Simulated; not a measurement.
Crystal: ZnO.

```
CELL_PARAMETERS angstrom
1.43323 -3.52708 0.00000
1.43323 3.52708 0.00000
0.00000 0.00000 2.83849
ATOMIC_POSITIONS crystal
Zn 0.00000 0.00000 0.00000
O 0.50000 0.50000 0.50000
```

The cell was built by a generator and needn't be a form met in nature.

* Program: an electronic-structure code
* Task: relaxation of cell and atoms
* Functional: r2SCAN
* Potentials or basis: built-in PAW
* Cutoff: 500 eV (not typed: the program's choice for these potentials)
* k mesh: 10 × 10 × 9
* Occupations: fermi-dirac, width 0.05 eV
* Spin: no spin polarisation

At the start: volume 14.35 Å³/atom.

**Question.** Where does the relaxation end?

**Answer.** It ends after 9 steps and the volume is 12.12 Å³/atom (-15.6 %); space group Cmmm (No. 65, to 0.05 Å).

The path:
```csv
step,energy change (eV),largest force (eV/Å),volume (Å³)
1,0.0000,0.0000,28.70
2,-0.0219,0.0000,27.36
3,-0.0375,0.0000,25.65
4,-0.0419,0.0000,25.09
5,-0.0444,0.0000,24.46
6,-0.0447,0.0000,24.28
7,-0.0427,0.0000,24.28
8,-0.0427,0.0000,24.23
9,-0.0427,0.0000,24.23
```

Final structure:
```xyz
2
Lattice="1.4288 -3.0392 0.0000 1.4288 3.0392 0.0000 0.0000 0.0000 2.7903" Properties=species:S:1:pos:R:3 pbc="T T T"
Zn    0.0000    0.0000    0.0000
O     1.4288    0.0000    1.3951
```

Caveat: the volume moved by over 15 %; the plane-wave basis is chosen anew once the cell has moved, so the energies of steps on either side of that aren't comparable; the PAW data sets come from PBE, with cores solved anew for the run's functional, which leaves a small shift of forces and pressure.

Run time: the r2SCAN cell relaxation behind this (2 atoms in its input) took 80 s (wall time) on 2 threads of Intel Xeon Platinum 8259CL (Skylake/Cascade Lake), with a peak memory of 0.56 GiB. The command was `dft run input.yaml --threads 2 --pin off --max-ram 5632MiB --backend cpu --events-out ev --progress --plain --runs-dir out`. The host was shared with other jobs. The program was a development build.
